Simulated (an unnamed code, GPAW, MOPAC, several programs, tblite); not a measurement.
# Many methods on one cell: PBi (puckered monolayer)

A free-standing puckered monolayer of PBi, relaxed with r2SCAN in the unnamed code, was computed with several methods. In-plane lattice: a = 4.554 Å, b = 3.999 Å, γ = 90.0°; thickness between the outer nuclei 2.95 Å. P has 1 P at 2.18 Å and 2 Bi at 2.70 Å; Bi has 2 P at 2.70 Å and 1 Bi at 3.06 Å. The structure was generated, not taken from experiment, and needn't be the ground state; spin polarisation is off.

```yaml
crystal:
  lattice:
    - [4.55365, 0.00000, 0.00000]
    - [0.00000, 3.99888, 0.00000]
    - [0.00000, 0.00000, 29.75416]
  atoms:
    - { symbol: P, position: [0.02609, 0.00000, 0.35573] }
    - { symbol: Bi, position: [0.41397, 0.50000, 0.36893] }
    - { symbol: Bi, position: [0.58603, 0.50000, 0.26963] }
    - { symbol: P, position: [0.97391, 0.00000, 0.28283] }
```
Periodic in the plane only; c spans the vacuum.

Gaps and times are for a single point on this cell. Times are rough, from shared hosts (Arm Neoverse V1), and each method has its own mesh and cell size. PM6 (MOPAC) and PM7 (MOPAC): levels, charges or heat of formation failed a check of plausibility, so no values are given. PM6 (MOPAC), PM7 (MOPAC), GFN1-xTB (tblite), GFN2-xTB (tblite) treat a cluster of cells at its zone centre, which samples few k points: where these miss a band edge, the gap comes out too large for that reason alone. Gaps from k meshes are read at a limited set of points (mesh, symmetry points, PBE's band edges), so each method's own least gap may be somewhat smaller. xTB and the PM methods were fitted mostly to molecules, and can miss a solid's gap by electronvolts. Minimal bases can be far off for gaps. GLLB-SC's gap includes the derivative discontinuity. d marks a direct gap, i an indirect one (no mark: not told apart).

| method | kind | gap (eV) | atoms computed | processor time |
| --- | --- | --- | --- | --- |
| GFN1-xTB (tblite) | tight binding | 1.06 | 24 | – |
| GFN2-xTB (tblite) | tight binding | 0.95 | 24 | – |
| PM6 (MOPAC) | semi-empirical | – | 24 | – |
| light PBE (260 eV and a coarse mesh) | light plane-wave | 0.18 i | 4 | 3.5 s |
| PBE/single zeta (GPAW) | small basis | 0.16 d | 4 | – |
| PM7 (MOPAC) | semi-empirical | – | 24 | – |
| PBE | semilocal | 0.15 d | 4 | 21 s |
| r2SCAN | semilocal | 0.30 i | 4 | 67 s |
| GLLB-SC (GPAW) | model potential | 0.36 | 4 | – |

Against r2SCAN (0.30 eV) and with closed or daggered gaps left aside, the nearest gap at the points sampled is that of GLLB-SC (GPAW) (+0.06 eV) and the farthest that of GFN1-xTB (tblite) (+0.76 eV). r2SCAN is only a yardstick of convenience: semilocal gaps usually lie below measured ones, which GLLB-SC and hybrids aim to mend.

Spin-orbit coupling is left out; in compounds of Pb, Bi, Tl or Hg it can lower a gap by up to about 1 eV, split its edges or invert the bands.
